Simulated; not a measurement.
# LaHg (CsCl type): zero-pressure volume and bulk modulus with LDA, part 2 of 2

What volume and stiffness does LDA give for LaHg (CsCl type)?

DFT LDA, scalar-relativistic, plane waves, PAW. Earlier steps stand in the parts before.

### Step 6. Volume × 1.02 of the new zero

input.yaml

```yaml
crystal:
  lattice:
    - [3.8232043454, 0.0, 0.0]
    - [0.0, 3.8232043454, 0.0]
    - [0.0, 0.0, 3.8232043454]
  atoms:
    - { symbol: La, position: [0.0, 0.0, 0.0] }
    - { symbol: Hg, position: [0.5, 0.5, 0.5] }
basis:
  ecutwfc: 420
  ecutrho_ratio: 4
kpoints:
  mp_grid: { grid: [8, 8, 8] }
hamiltonian:
  xc: lda
scf:
  occupations: { method: gaussian, width: 0.05 }
output:
  forces: true
  stress: true
  eigenvalues: true
```

The run is started by

```console
$ dft run input.yaml --threads 4 --pin off --max-ram 6144MiB --backend cpu --events-out ev --progress --plain --runs-dir out
```

The log of the run:

```text
Warning: RAYON_NUM_THREADS=4 ignored (pool sized by the plan → 4); use --threads N
Engine: dft, aarch64-unknown-linux-gnu
Pseudopotentials: kind: paw
Pseudopotential: La, paw, valence charge 11, recommended cutoff 420 eV (normal), La.paw
Pseudopotential: Hg, paw, valence charge 20, recommended cutoff 420 eV (normal), Hg.paw
Functional definition: SPW92
  exchange = slater_x
  correlation = pw_c
Crystal: 2 atoms, lattice volume = 55.883 Å³
Basis set: ecut = 420 eV, 1045 PW (Γ)
Bands: 20, of which v1, the nominal top of the filled ones, is band 16 counted from 1 (15 counted from 0)
Symmetry: 48 space group operations
Space group: Pm-3m (ITA 221), of the structure as read, at distance tolerance 3.8e-5 Å
k-points: 35 of 512
Non-local potential: La, projectors of the file, l = 0: 3, l = 1: 2, l = 2: 2, l = 3: 3
Non-local potential: Hg, projectors of the file, l = 0: 3, l = 1: 2, l = 2: 2, l = 3: 1
PAW form: soft (Blöchl's): semilocal exchange-correlation on the pseudo side does not see the compensation charge
PAW frozen core: La, regenerated for the run's functional, and the local potential with it (the file was generated under x = pbe(κ = 0.804, μ = 0.2195149727645171), c = pbe(β = 0.06672455060314922))
PAW frozen core: Hg, regenerated for the run's functional, and the local potential with it (the file was generated under x = pbe(κ = 0.804, μ = 0.2195149727645171), c = pbe(β = 0.06672455060314922))
PAW one-centre angular grid: La, 590 points (default); XC on 64 Gauss nodes
PAW one-centre angular grid: Hg, 590 points (default); XC on 64 Gauss nodes
Initial density: superposition of atomic densities (neutral atoms: chi_scale 0, normalization atom), corrected by the library's trained network
Initial wavefunctions: pseudopotential atomic-orbital guess
Functional: x = slater, c = lda
SCF iter   1: F=—  HF=-19599.695118 eV  |F-HF|=—  |Δ(HF+E_count)|=         —  Δρ=6.27e-3  dr2=1.30e-2  ethr=1.77e-3  ⟨swp⟩=4.0  Hψ=2881  notcnv=0
preconditioner: auto → Resta (q_TF=auto, 2.473 Å⁻¹)  ε∞=6.2  [insulator: Δε(μ)=0.052 eV  Ē_g=9.978 eV  σ=0.050 eV  W_gap=0.51  n_scr=18 (ndim 8)  ℏωp=22.8 eV  f_vac=0.000  D(μ)=4.33/eV (n_scr^D=56)  ε∞_Penn≈6.2]
SCF iter   2: F=—  HF=-19599.691284 eV  |F-HF|=—  |Δ(HF+E_count)|=   3.83e-3  Δρ=3.02e-3  dr2=3.50e-3  ethr=4.20e-5  ⟨swp⟩=2.3  Hψ=1496  notcnv=0  defer=5
preconditioner: auto → Kerker (q_TF=auto, 2.473 Å⁻¹)  [metal: Δε(μ)=0.053 eV  Ē_g=10.017 eV  σ=0.050 eV  W_gap=0.49  n_scr=18 (ndim 8)  ℏωp=22.8 eV  f_vac=0.000  D(μ)=4.25/eV (n_scr^D=56)]
SCF iter   3: F=—  HF=-19599.690078 eV  |F-HF|=—  |Δ(HF+E_count)|=   1.21e-3  Δρ=4.38e-4  dr2=1.81e-4  ethr=1.13e-5  ⟨swp⟩=2.0  Hψ=1003  notcnv=0  defer=5
SCF iter   4: F=—  HF=-19599.690020 eV  |F-HF|=—  |Δ(HF+E_count)|=   5.73e-5  Δρ=8.82e-5  dr2=6.03e-6  ethr=5.85e-7  ⟨swp⟩=2.0  Hψ=1149  notcnv=0  defer=5
SCF iter   5: F=—  HF=-19599.690022 eV  |F-HF|=—  |Δ(HF+E_count)|=   1.08e-6  Δρ=2.55e-5  dr2=2.62e-7  ethr=1.94e-8  ⟨swp⟩=2.0  Hψ=1130  notcnv=0  defer=5
SCF iter   6: F=-19599.690021 eV  HF=-19599.690021 eV  |F-HF|=1.78e-10  |Δ(HF+E_count)|=   3.77e-8  Δρ=5.41e-6  dr2=1.20e-8  ethr=3.23e-10  ⟨swp⟩=8.3  Hψ=3425  notcnv=0
SCF 1 converged in 6 iterations: F = -19599.690021 eV  dr2 = 1.20e-8
SCF converged after 6 iterations
Free energy (F): -19599.690021 eV
Harris-Foulkes:  -19599.690021 eV  (|F-HF|=1.78e-10)
Internal energy: -19599.684975 eV  (E = F + TS)
E sigma→0 (E₀):  -19599.687498 eV
Entropy (-TS):   -0.005046 eV (-2.523 meV/atom)
Fermi energy:    13.817512 eV
--- Per-component energies (eV) ---
  E_band       = -437.707931
  E_kinetic    = 797.814359
  E_local      = -3253.216710  (includes V_loc(G=0)·N_el)
  E_nonlocal   = 177.361181
  E_hartree    = 1382.704614
  E_xc         = -358.743623
  E_vxc        = -411.266422  (∫ρ·V_xc dr)
  E_paw        = -14898.224468  (= ΣΔE_a)
  E_vpaw       = -513.807921  (= ΣTr[D̂ρ^β])
  E_aug_tail   = 0.000809  (compensation charges beyond the density's cutoff)
  E_ewald      = -3448.279947
  E_core_change = 0.898809  (= ΣΔE_core)
  E_smearing   = -0.005046  (= −TS)
  E_closure    = 0.000000  (closes the sum)
  Σ components = -19599.690021   (vs F -19599.690021, Δ=0.00e0)
--- Forces (eV/Å), atoms counted from 1 ---
  atom   1  La     0.00000000     0.00000000     0.00000000
  atom   2  Hg     0.00000000    -0.00000000    -0.00000000
  max |Σ_I F_I| component: 5.72e-29 eV/Å
--- Stress (GPa, compression-positive) ---
       -1.209562       0.000000       0.000000
       -0.000000      -1.209562       0.000000
        0.000000       0.000000      -1.209562
  P = ⅓ Tr σ = -1.2096 GPa (-12.096 kbar)
--- Band table (eV; the first three rows and the last of 35) ---
  k-point 0: bands = ["-101.7482", "-50.0121", "-50.0121", "-50.0121", "-19.2444", "-2.6116", "-2.6116", "-2.6116", "6.1680", "6.1680", "6.6249", "6.6249", "6.6249", "6.6586", "13.7657", "13.7657", "15.2203", "15.2203", "15.2203", "15.3236"]
  k-point 1: bands = ["-101.7482", "-50.0123", "-50.0121", "-50.0121", "-19.2361", "-2.7334", "-2.6050", "-2.6050", "6.1862", "6.2467", "6.6237", "6.6237", "6.6306", "6.9103", "13.7418", "13.8215", "15.0830", "15.1999", "15.1999", "15.3140"]
  k-point 2: bands = ["-101.7482", "-50.0128", "-50.0120", "-50.0120", "-19.2160", "-3.0109", "-2.5891", "-2.5891", "6.2309", "6.4325", "6.6225", "6.6225", "6.6445", "7.6008", "13.3057", "13.6818", "15.0125", "15.0947", "15.0947", "15.2910"]
  k-point 34: bands = ["-101.7482", "-50.0133", "-50.0133", "-50.0133", "-19.0842", "-3.1408", "-3.1408", "-3.1408", "6.5963", "6.5963", "6.5963", "6.9929", "6.9929", "10.9495", "11.5846", "11.5846", "11.5846", "15.3573", "15.3573", "15.3573"]
```

It took 0.82 s on 4 threads of Arm Neoverse V1, shared host; peak memory 0.36 GiB.

Result: volume 27.942 Å³/atom, pressure -1.21 GPa, metallic.

### Step 7. Volume × 0.96 of the new zero

Edit input.yaml of step 6 so:

```diff
@@ -2,5 +2,5 @@
   lattice:
-    - [3.8232043454, 0.0, 0.0]
-    - [0.0, 3.8232043454, 0.0]
-    - [0.0, 0.0, 3.8232043454]
+    - [3.7467196516, 0.0, 0.0]
+    - [0.0, 3.7467196516, 0.0]
+    - [0.0, 0.0, 3.7467196516]
   atoms:
```

The run is started by

```console
$ dft run input.yaml --threads 4 --pin off --max-ram 6144MiB --backend cpu --events-out ev --progress --plain --runs-dir out
```

The log of the run:

```text
Warning: RAYON_NUM_THREADS=4 ignored (pool sized by the plan → 4); use --threads N
[... 7 set-up lines as earlier in the session ...]
Crystal: 2 atoms, lattice volume = 52.596 Å³
Basis set: ecut = 420 eV, 1021 PW (Γ)
Bands: 20, of which v1, the nominal top of the filled ones, is band 16 counted from 1 (15 counted from 0)
[... 1 set-up line as earlier in the session ...]
Space group: Pm-3m (ITA 221), of the structure as read, at distance tolerance 3.7e-5 Å
k-points: 35 of 512
[... 10 set-up lines as earlier in the session ...]
SCF iter   1: F=—  HF=-19599.679126 eV  |F-HF|=—  |Δ(HF+E_count)|=         —  Δρ=5.86e-3  dr2=9.32e-3  ethr=1.77e-3  ⟨swp⟩=4.4  Hψ=2704  notcnv=0
preconditioner: auto → Resta (q_TF=auto, 2.498 Å⁻¹)  ε∞=6.4  [insulator: Δε(μ)=0.061 eV  Ē_g=10.103 eV  σ=0.050 eV  W_gap=0.56  n_scr=18 (ndim 8)  ℏωp=23.5 eV  f_vac=0.000  D(μ)=3.30/eV (n_scr^D=32)  ε∞_Penn≈6.4]
SCF iter   2: F=—  HF=-19599.676354 eV  |F-HF|=—  |Δ(HF+E_count)|=   2.77e-3  Δρ=2.81e-3  dr2=2.20e-3  ethr=3.01e-5  ⟨swp⟩=2.1  Hψ=1660  notcnv=0  defer=8
SCF iter   3: F=—  HF=-19599.675557 eV  |F-HF|=—  |Δ(HF+E_count)|=   7.98e-4  Δρ=5.26e-4  dr2=1.01e-4  ethr=7.11e-6  ⟨swp⟩=2.1  Hψ=952  notcnv=0  defer=8
SCF iter   4: F=—  HF=-19599.675521 eV  |F-HF|=—  |Δ(HF+E_count)|=   3.53e-5  Δρ=7.66e-5  dr2=2.67e-6  ethr=3.26e-7  ⟨swp⟩=2.1  Hψ=1226  notcnv=0  defer=8
SCF iter   5: F=—  HF=-19599.675522 eV  |F-HF|=—  |Δ(HF+E_count)|=   5.29e-7  Δρ=2.25e-5  dr2=1.85e-7  ethr=8.60e-9  ⟨swp⟩=2.4  Hψ=1121  notcnv=0  defer=8
SCF iter   6: F=-19599.675522 eV  HF=-19599.675522 eV  |F-HF|=8.99e-10  |Δ(HF+E_count)|=   9.80e-9  Δρ=3.81e-6  dr2=6.39e-9  ethr=3.23e-10  ⟨swp⟩=6.9  Hψ=3294  notcnv=0
SCF 1 converged in 6 iterations: F = -19599.675522 eV  dr2 = 6.39e-9
SCF converged after 6 iterations
Free energy (F): -19599.675522 eV
Harris-Foulkes:  -19599.675522 eV  (|F-HF|=8.99e-10)
Internal energy: -19599.671720 eV  (E = F + TS)
E sigma→0 (E₀):  -19599.673621 eV
Entropy (-TS):   -0.003801 eV (-1.901 meV/atom)
Fermi energy:    14.837317 eV
--- Per-component energies (eV) ---
  E_band       = -407.836918
  E_kinetic    = 800.467618
  E_local      = -3143.801147  (includes V_loc(G=0)·N_el)
  E_nonlocal   = 177.130461
  E_hartree    = 1342.501000
  E_xc         = -360.006513
  E_vxc        = -412.912162  (∫ρ·V_xc dr)
  E_paw        = -14898.190426  (= ΣΔE_a)
  E_vpaw       = -513.722416  (= ΣTr[D̂ρ^β])
  E_aug_tail   = 0.000838  (compensation charges beyond the density's cutoff)
  E_ewald      = -3518.672360
  E_core_change = 0.898809  (= ΣΔE_core)
  E_smearing   = -0.003801  (= −TS)
  E_closure    = -0.000000  (closes the sum)
  Σ components = -19599.675522   (vs F -19599.675522, Δ=0.00e0)
--- Forces (eV/Å), atoms counted from 1 ---
  atom   1  La     0.00000000     0.00000000     0.00000000
  atom   2  Hg     0.00000000    -0.00000000     0.00000000
  max |Σ_I F_I| component: 8.45e-29 eV/Å
--- Stress (GPa, compression-positive) ---
        2.838743      -0.000000       0.000000
        0.000000       2.838743       0.000000
        0.000000       0.000000       2.838743
  P = ⅓ Tr σ = 2.8387 GPa (28.387 kbar)
--- Band table (eV; the first three rows and the last of 35) ---
  k-point 0: bands = ["-100.8534", "-49.1191", "-49.1191", "-49.1191", "-18.0799", "-1.4197", "-1.4197", "-1.4197", "6.9647", "6.9647", "7.4719", "7.5043", "7.5043", "7.5043", "14.8009", "14.8009", "16.4053", "16.4053", "16.4053", "16.5120"]
  k-point 1: bands = ["-100.8534", "-49.1194", "-49.1191", "-49.1191", "-18.0692", "-1.5718", "-1.4124", "-1.4124", "6.9861", "7.0582", "7.5056", "7.5056", "7.5108", "7.7497", "14.7653", "14.8790", "16.2507", "16.3754", "16.3754", "16.5028"]
  k-point 2: bands = ["-100.8534", "-49.1201", "-49.1190", "-49.1190", "-18.0430", "-1.9138", "-1.3946", "-1.3946", "7.0388", "7.2804", "7.5109", "7.5109", "7.5266", "8.4987", "14.3958", "14.6767", "16.1601", "16.2260", "16.2260", "16.4807"]
  k-point 34: bands = ["-100.8534", "-49.1208", "-49.1208", "-49.1208", "-17.8728", "-2.0634", "-2.0634", "-2.0634", "7.5157", "7.5157", "7.5157", "7.9195", "7.9195", "11.9807", "12.4157", "12.4157", "12.4157", "16.5653", "16.5653", "16.5653"]
```

It took 0.79 s on 4 threads of Arm Neoverse V1, shared host; peak memory 0.35 GiB.

Result: volume 26.298 Å³/atom, pressure 2.84 GPa, metallic.

### Step 8. Volume × 1.04 of the new zero

Edit input.yaml of step 7 so:

```diff
@@ -2,5 +2,5 @@
   lattice:
-    - [3.7467196516, 0.0, 0.0]
-    - [0.0, 3.7467196516, 0.0]
-    - [0.0, 0.0, 3.7467196516]
+    - [3.8480310433, 0.0, 0.0]
+    - [0.0, 3.8480310433, 0.0]
+    - [0.0, 0.0, 3.8480310433]
   atoms:
```

The run is started by

```console
$ dft run input.yaml --threads 4 --pin off --max-ram 6144MiB --backend cpu --events-out ev --progress --plain --runs-dir out
```

The log of the run:

```text
Warning: RAYON_NUM_THREADS=4 ignored (pool sized by the plan → 4); use --threads N
[... 7 set-up lines as earlier in the session ...]
Crystal: 2 atoms, lattice volume = 56.979 Å³
Basis set: ecut = 420 eV, 1141 PW (Γ)
Bands: 20, of which v1, the nominal top of the filled ones, is band 16 counted from 1 (15 counted from 0)
[... 2 set-up lines as earlier in the session ...]
k-points: 35 of 512
[... 10 set-up lines as earlier in the session ...]
SCF iter   1: F=—  HF=-19599.683436 eV  |F-HF|=—  |Δ(HF+E_count)|=         —  Δρ=6.40e-3  dr2=1.45e-2  ethr=1.77e-3  ⟨swp⟩=3.8  Hψ=2934  notcnv=0
preconditioner: auto → Kerker (q_TF=auto, 2.465 Å⁻¹)  [metal: Δε(μ)=0.045 eV  Ē_g=9.927 eV  σ=0.050 eV  W_gap=0.43  n_scr=18 (ndim 8)  ℏωp=22.5 eV  f_vac=0.000  D(μ)=4.19/eV (n_scr^D=32)]
SCF iter   2: F=—  HF=-19599.679673 eV  |F-HF|=—  |Δ(HF+E_count)|=   3.76e-3  Δρ=3.29e-3  dr2=4.82e-3  ethr=4.69e-5  ⟨swp⟩=2.2  Hψ=1445  notcnv=0  defer=5
SCF iter   3: F=—  HF=-19599.678052 eV  |F-HF|=—  |Δ(HF+E_count)|=   1.62e-3  Δρ=4.89e-4  dr2=2.73e-4  ethr=1.55e-5  ⟨swp⟩=2.1  Hψ=947  notcnv=0  defer=5
SCF iter   4: F=—  HF=-19599.677974 eV  |F-HF|=—  |Δ(HF+E_count)|=   7.75e-5  Δρ=1.04e-4  dr2=8.46e-6  ethr=8.82e-7  ⟨swp⟩=2.0  Hψ=1214  notcnv=0  defer=5
SCF iter   5: F=—  HF=-19599.677974 eV  |F-HF|=—  |Δ(HF+E_count)|=   3.20e-7  Δρ=2.96e-5  dr2=3.79e-7  ethr=2.73e-8  ⟨swp⟩=2.1  Hψ=1090  notcnv=0  defer=5
SCF iter   6: F=-19599.677974 eV  HF=-19599.677974 eV  |F-HF|=3.82e-9  |Δ(HF+E_count)|=   6.86e-8  Δρ=6.86e-6  dr2=1.99e-8  ethr=3.23e-10  ⟨swp⟩=8.2  Hψ=3472  notcnv=0
SCF 1 converged in 6 iterations: F = -19599.677974 eV  dr2 = 1.99e-8
SCF converged after 6 iterations
Free energy (F): -19599.677974 eV
Harris-Foulkes:  -19599.677974 eV  (|F-HF|=3.82e-9)
Internal energy: -19599.672751 eV  (E = F + TS)
E sigma→0 (E₀):  -19599.675362 eV
Entropy (-TS):   -0.005223 eV (-2.612 meV/atom)
Fermi energy:    13.502343 eV
--- Per-component energies (eV) ---
  E_band       = -446.950407
  E_kinetic    = 797.027246
  E_local      = -3288.014444  (includes V_loc(G=0)·N_el)
  E_nonlocal   = 177.447779
  E_hartree    = 1395.601882
  E_xc         = -358.354871
  E_vxc        = -410.759983  (∫ρ·V_xc dr)
  E_paw        = -14898.247603  (= ΣΔE_a)
  E_vpaw       = -513.850338  (= ΣTr[D̂ρ^β])
  E_aug_tail   = 0.000811  (compensation charges beyond the density's cutoff)
  E_ewald      = -3426.032361
  E_core_change = 0.898809  (= ΣΔE_core)
  E_smearing   = -0.005223  (= −TS)
  E_closure    = 0.000000  (closes the sum)
  Σ components = -19599.677974   (vs F -19599.677974, Δ=0.00e0)
--- Forces (eV/Å), atoms counted from 1 ---
  atom   1  La     0.00000000     0.00000000    -0.00000000
  atom   2  Hg     0.00000000     0.00000000    -0.00000000
  max |Σ_I F_I| component: 1.06e-28 eV/Å
--- Stress (GPa, compression-positive) ---
       -2.295622      -0.000000       0.000000
       -0.000000      -2.295622       0.000000
        0.000000       0.000000      -2.295622
  P = ⅓ Tr σ = -2.2956 GPa (-22.956 kbar)
--- Band table (eV; the first three rows and the last of 35) ---
  k-point 0: bands = ["-102.0247", "-50.2882", "-50.2882", "-50.2882", "-19.6066", "-2.9811", "-2.9811", "-2.9811", "5.9199", "5.9199", "6.3526", "6.3526", "6.3526", "6.4112", "13.4470", "13.4470", "14.8542", "14.8542", "14.8542", "14.9555"]
  k-point 1: bands = ["-102.0247", "-50.2884", "-50.2882", "-50.2882", "-19.5990", "-3.0945", "-2.9748", "-2.9748", "5.9372", "5.9944", "6.3509", "6.3509", "6.3581", "6.6554", "13.4264", "13.4964", "14.7221", "14.8364", "14.8364", "14.9459"]
  k-point 2: bands = ["-102.0247", "-50.2888", "-50.2881", "-50.2881", "-19.5806", "-3.3537", "-2.9595", "-2.9595", "5.9796", "6.1698", "6.3481", "6.3481", "6.3715", "7.3282", "12.9721", "13.3746", "14.6572", "14.7440", "14.7440", "14.9228"]
  k-point 34: bands = ["-102.0246", "-50.2893", "-50.2893", "-50.2893", "-19.4592", "-3.4777", "-3.4777", "-3.4777", "6.3142", "6.3142", "6.3142", "6.7066", "6.7066", "10.6313", "11.3282", "11.3282", "11.3282", "14.9840", "14.9840", "14.9840"]
```

Run time: 0.82 s. Hardware: 4 threads of Arm Neoverse V1, shared host; peak memory 0.36 GiB.

Result: volume 28.490 Å³/atom, pressure -2.30 GPa, no gap.

### Step 9. Energy and pressure against volume

Energies have the smearing extrapolated to zero and count from the lowest point.

```
volume (Å³/atom)  energy (meV/atom)  pressure (GPa)
          26.298               9.13            2.84
          26.846               2.14            1.34
          27.394               0.00            0.00
          27.942               2.19           -1.21
          28.490               8.26           -2.30
```

volume (Å³/atom), energy (meV/atom) and a bar:
```
    26.30        9.1 ##############################
    26.85        2.1 #######
    27.39        0.0 
    27.94        2.2 #######
    28.49        8.3 ###########################
```

### Step 10. Summary of results

The summary covers parts 1 to 2.

| quantity | value |
| --- | --- |
| V0 | 27.380 Å³/atom |
| B0 | 63 GPa |
| gap on the mesh | none (metal) |
| time in all | 5.7 s |

LDA puts the minimum at 27.38 Å³/atom, -3.1 % from the cell given, which stood at 3.6 GPa under PBE, with a bulk modulus of 63 GPa. The PAW datasets were made for PBE. Spin–orbit coupling is left out, though the cell holds Hg; in elements this heavy it can shift levels and gaps by tenths of an eV.
